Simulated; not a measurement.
5 guesses for CsCd₂ and where they end

The calculation used an electronic-structure code, DFT PBE, scalar-relativistic, plane waves, PAW. All cells share a 420 eV cutoff and Γ-centred k meshes spaced about 0.3 Å⁻¹ or finer (0.25 for metals, 2π included). No spin polarisation in the final relaxations.

Each guess was relaxed in cell and atoms at zero pressure, within the symmetry of its start. All energies are static (0 K, no zero-point motion). Coordination counts all near atoms (those within 1.25 times the shortest distance at each site; a plus sign parts nearer from farther groups).

```csv
guess,made from,start group,V start (Å³/atom),end group,V end (Å³/atom),coordination at the end,gap on mesh (eV),E over the lowest end (meV/atom)
1,DyHg2 type,P6/mmm,29.2,P6/mmm (AlB2),43.8,"Cs 12, Cd 3",0,0
2,random cell,Amm2,37.8,P4/mmm,43.0,"Cs 12, Cd 4",0,65
3,DyAg2 type,I4/mmm,31.3,I4/mmm (MoSi2 (C11b)),39.5,"Cs 14, Cd 4+1",0,25
4,TmMg2 type,Fd-3m,43.2,?,?,?,?,?
5,ZnCl2 type,P4_2/nmc,34.3,I4/mmm,43.3,"Cs 12, Cd 4",0,61
```

Guess 4 as it starts:

```cif
data_structure
_symmetry_space_group_name_H-M 'Fd-3m:1'
_symmetry_Int_Tables_number 227
_cell_length_a 10.1215
_cell_length_b 10.1215
_cell_length_c 10.1215
_cell_angle_alpha 90.000
_cell_angle_beta 90.000
_cell_angle_gamma 90.000
_cell_volume 1036.90
loop_
_atom_site_label
_atom_site_type_symbol
_atom_site_symmetry_multiplicity
_atom_site_Wyckoff_symbol
_atom_site_fract_x
_atom_site_fract_y
_atom_site_fract_z
_atom_site_occupancy
Cs1 Cs 8 b 0.25000 0.75000 0.25000 1
Cd1 Cd 16 c 0.37500 0.12500 0.37500 1
```

Task: Predict the end of this guess and its energy over the lowest end.

Result: It ends in the cubic Laves (C15) type, space group Fd-3m (No. 227), with a = 9.674 Å, 37.7 Å³/atom and no gap. It lies 17 meV/atom over the lowest end, above guess 1 and within the noise of guess 3. Counting all near atoms, this end has Cs 16, Cd 6+6 and the lowest (guess 1) has Cs 12, Cd 3.

```cif
data_structure
_symmetry_space_group_name_H-M 'P 1'
_symmetry_Int_Tables_number 1
_cell_length_a 6.8405
_cell_length_b 6.8405
_cell_length_c 6.8405
_cell_angle_alpha 60.000
_cell_angle_beta 60.000
_cell_angle_gamma 60.000
_cell_volume 226.33
loop_
_atom_site_label
_atom_site_type_symbol
_atom_site_fract_x
_atom_site_fract_y
_atom_site_fract_z
_atom_site_occupancy
Cs1 Cs 0.25000 0.25000 0.25000 1
Cs2 Cs 0.00000 0.00000 0.00000 1
Cd1 Cd 0.62500 0.12500 0.62500 1
Cd2 Cd 0.62500 0.62500 0.62500 1
Cd3 Cd 0.12500 0.62500 0.62500 1
Cd4 Cd 0.62500 0.62500 0.12500 1
```

The zero of energy is the elements' standard structures at the same level; no fitted shifts are applied.

Task: Is the lowest end bound against the elements?

Result: Yes: its formation energy is −0.04 eV/atom. A negative formation energy is needed for stability but isn't enough: competing phases decide.

The k mesh leaves some 4 meV/atom of noise in the energy of each metallic cell. Cells relaxed within their symmetry can be saddle points. A lower structure may well exist outside this small set. Some structure types and database cells were kept out of the candidates from the start, so a known form may be missing.

Run times: 10 of the runs behind this (PBE cell relaxation; inputs of 3 to 6 atoms) took 33 s to 4 min of wall time each (median 2.5 min), on one thread of AMD EPYC (Zen 3). Launch command: `dft run input.yaml --threads 1 --pin off --max-ram 2560MiB --backend cpu --events-out ev --progress --plain --runs-dir out`. The hosts were shared, so the times are rough. The program was a development build.
